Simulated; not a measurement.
All numbers below come from DFT PBE, scalar-relativistic, plane waves, PAW. All cells share a 420 eV cutoff and Γ-centred k meshes spaced at most about 0.3 Å⁻¹ (about 0.25 or finer for metals, 2π included). No spin polarisation in the final relaxations.

All energies are static (0 K, no zero-point motion). All come from trial cells, and lower structures may exist.

Question: Order these relaxed structures of BiSb2O2 by energy, lowest first, with the energy over the lowest of them.
A.

```cif
data_structure
_symmetry_space_group_name_H-M 'P-3m1'
_symmetry_Int_Tables_number 164
_cell_length_a 3.8211
_cell_length_b 3.8211
_cell_length_c 8.2946
_cell_angle_alpha 90.000
_cell_angle_beta 90.000
_cell_angle_gamma 120.000
_cell_volume 104.88
loop_
_atom_site_label
_atom_site_type_symbol
_atom_site_symmetry_multiplicity
_atom_site_Wyckoff_symbol
_atom_site_fract_x
_atom_site_fract_y
_atom_site_fract_z
_atom_site_occupancy
Sb1 Sb 2 d 0.33333 0.66667 0.31859 1
Bi1 Bi 1 a 0.00000 0.00000 0.00000 1
O1 O 2 d 0.33333 0.66667 0.59853 1
```

B.

```cif
data_structure
_symmetry_space_group_name_H-M 'I4/mmm'
_symmetry_Int_Tables_number 139
_cell_length_a 4.8292
_cell_length_b 4.8292
_cell_length_c 9.6324
_cell_angle_alpha 90.000
_cell_angle_beta 90.000
_cell_angle_gamma 90.000
_cell_volume 224.64
loop_
_atom_site_label
_atom_site_type_symbol
_atom_site_symmetry_multiplicity
_atom_site_Wyckoff_symbol
_atom_site_fract_x
_atom_site_fract_y
_atom_site_fract_z
_atom_site_occupancy
Sb1 Sb 4 d 0.50000 0.00000 0.25000 1
Bi1 Bi 2 a 0.00000 0.00000 0.00000 1
O1 O 4 e 0.00000 0.00000 0.26289 1
```

C.

```cif
data_structure
_symmetry_space_group_name_H-M 'P4/mmm'
_symmetry_Int_Tables_number 123
_cell_length_a 4.1719
_cell_length_b 4.1719
_cell_length_c 6.4714
_cell_angle_alpha 90.000
_cell_angle_beta 90.000
_cell_angle_gamma 90.000
_cell_volume 112.63
loop_
_atom_site_label
_atom_site_type_symbol
_atom_site_symmetry_multiplicity
_atom_site_Wyckoff_symbol
_atom_site_fract_x
_atom_site_fract_y
_atom_site_fract_z
_atom_site_occupancy
Sb1 Sb 1 d 0.50000 0.50000 0.50000 1
Sb2 Sb 1 a 0.00000 0.00000 0.00000 1
Bi1 Bi 1 c 0.50000 0.50000 0.00000 1
O1 O 2 g 0.00000 0.00000 0.69125 1
```

D.

```cif
data_structure
_symmetry_space_group_name_H-M 'I4/mmm'
_symmetry_Int_Tables_number 139
_cell_length_a 3.8061
_cell_length_b 3.8061
_cell_length_c 14.0567
_cell_angle_alpha 90.000
_cell_angle_beta 90.000
_cell_angle_gamma 90.000
_cell_volume 203.63
loop_
_atom_site_label
_atom_site_type_symbol
_atom_site_symmetry_multiplicity
_atom_site_Wyckoff_symbol
_atom_site_fract_x
_atom_site_fract_y
_atom_site_fract_z
_atom_site_occupancy
Sb1 Sb 4 e 0.50000 0.50000 0.16074 1
Bi1 Bi 2 a 0.00000 0.00000 0.00000 1
O1 O 4 d 0.00000 0.50000 0.25000 1
```

Answer: D (0 meV/atom), A (105 meV/atom), B (342 meV/atom), C (765 meV/atom). Forms: D I4/mmm; A P-3m1; B I4/mmm; C P4/mmm.

These runs have no spin–orbit coupling, which can matter for Bi and Sb. In I4/mmm at 20.4 Å³/atom, P-3m1, I4/mmm at 22.5 Å³/atom, P4/mmm an odd number of electrons in the primitive cell allows no gap without spin; a larger cell or a magnetic state could open one. A magnetic state wasn't ruled out in cells without spin, among them I4/mmm at 22.5 Å³/atom. Cells relaxed within their symmetry can be saddle points. Some types were kept out of the candidates beforehand, so the set may lack a known form.

Run times: 4 of the runs behind this (PBE cell relaxation; inputs of 5 atoms) took 3.1 to 12 min of wall time each, on one thread of Intel Xeon at 2.5 GHz (Skylake/Cascade Lake). Launch command: `dft run input.yaml --threads 1 --pin off --max-ram 2560MiB --backend cpu --events-out ev --progress --plain --runs-dir out`. The hosts were shared, and the program was a development build.
